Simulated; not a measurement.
## Stability checks on a candidate for LiSi

The cell was found from a structure generator's guess, not taken from experiment.

The calculation used DFT PBE, scalar-relativistic, plane waves, PAW. The final run on the 4-atom cell used 420 eV, a Γ-centred 12×12×12 mesh, 0.10 eV smearing and no spin polarisation.

```xyz
4
Lattice="2.0030 -4.6551 0.0000 2.0030 4.6551 0.0000 0.0000 0.0000 3.7027" Properties=species:S:1:pos:R:3 pbc="T T T"
Li    2.0030    3.3639    2.7770
Li    2.0030   -3.3639    0.9257
Si    2.0030   -0.7072    0.9257
Si    2.0030    0.7072    2.7770
```

The zero of energy is the elements' standard structures at the same level; no fitted shifts are applied.

Problem. These tests were run: energy against the elements; phonons on a 2×2×2 q mesh. What do they show?

Solution.

| test | result |
| --- | --- |
| energy against the elements | −0.13 eV/atom |
| phonons on a 2×2×2 q mesh | no imaginary mode on the mesh |

It fails none of these tests. Other phases of the system weren't compared here, so this isn't yet thermodynamic stability.

The run for the phonons used a 12×12×12 k mesh and Fermi–Dirac smearing of 0.15 eV.

Wall-clock times, where recorded: PBE single point (8 atoms), 3.4 s; PBE cell relaxation (2 runs, 4 to 8 atoms), 69 to 74 s each; PBE phonon run, 14 min. They ran on one thread of Arm Neoverse V2. Each time covers all that its run computed. The hosts were shared with other jobs. The program was a development build.
